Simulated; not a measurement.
# Trial structures of BiAsSe: starts and ends

The calculation used an electronic-structure code, DFT PBE, scalar-relativistic, plane waves, PAW. All cells share a 420 eV cutoff and Γ-centred k meshes spaced at most about 0.3 Å⁻¹ (about 0.25 or finer for metals, 2π included). No spin polarisation in the final relaxations.

Each guess was relaxed in cell and atoms at zero pressure, within the symmetry of its start. All energies are static (0 K, no zero-point motion). Coordination counts As or Se atoms around Bi (for each partner element, those within 1.25 times its shortest distance or 1.15 times the sum of covalent radii, where it is the nearest in units of that sum or under 1.3; the shortest distance is added where it is long for a bond).

```csv
guess,made from,start group,V start (Å³/atom),end group,V end (Å³/atom),coordination at the end,gap on mesh (eV),E over the lowest end (meV/atom)
1,ZrSeS type,P3m1,30.6,?,?,?,?,?
2,SrCuAs type,P6_3/mmc,27.8,P6_3/mmc,24.5,Bi 12 from 3.3 Å,0,246
3,random cell,P4/mmm,34.2,P4/mmm,32.3,Bi 6,0,427
4,random cell,P3m1,28.0,P3m1,36.7,Bi 6,0.33,31
5,random cell,P4mm,28.3,P4mm,28.0,Bi 8,0,0
```

Guess 1 as it starts:

```
Bi As Se
1.0
     3.99535    0.00000    0.00000
    -1.99768    3.46008    0.00000
     0.00000    0.00000    6.64271
Bi As Se
1 1 1
Direct
  0.00000 0.00000 0.23411
  0.66667 0.33333 0.01251
  0.33333 0.66667 0.75338
```

**Question.** Fill in the missing row: what does this guess relax into, and where does it rank?

**Answer.** It ends in space group P3m1 (No. 156), with a = 3.613 Å, c = 7.093 Å, 26.7 Å³/atom and no gap. It lies 52 meV/atom over the lowest end, above guess 4 and below guess 2. Counting As or Se atoms around Bi, this end has Bi 3 from 3.2 Å and the lowest (guess 5) has Bi 8.

Space group P3m1 (No. 156). a = 3.613 Å, b = 3.613 Å, c = 7.093 Å, α = 90.00°, β = 90.00°, γ = 120.00°
```
atom  site  symmetry       x       y       z
  Bi    1a       3m.  0.0000  0.0000  0.2977
  As    1c       3m.  0.6667  0.3333  0.9620
  Se    1b       3m.  0.3333  0.6667  0.7403
```

The zero of energy is the elements' standard structures at the same level; no fitted shifts are applied.

**Question.** Is the lowest end bound against the elements?

**Answer.** No: its formation energy is +0.07 eV/atom. A positive value: parting into the elements would lower its energy.

Weakly bound directions are ill-defined at this level, which has no dispersion term (P3m1 at 36.7 Å³/atom, P3m1 at 26.7 Å³/atom), and this can change margins and order among such cells. Spin–orbit coupling, which can matter for Bi, is left out. Kohn–Sham gaps at this level usually fall short of measured ones. The missing spin–orbit coupling can work the other way here. The reference forms of As and Se are held partly by dispersion forces, which this level lacks. Cells relaxed within their symmetry can be saddle points. A lower structure may well exist outside this small set. Some structure types and database cells were kept out of the candidates from the start, so a known form may be missing.

Run times: 5 of the runs behind this (PBE cell relaxation; inputs of 3 to 6 atoms) took 2.4 to 4.6 min of wall time each (median 3 min), on one thread of Intel Xeon at 2.7 GHz. Launch command: `dft run input.yaml --threads 1 --pin off --max-ram 2560MiB --backend cpu --events-out ev --progress --plain --runs-dir out`. The hosts were shared, so the times are rough. The program was a development build.
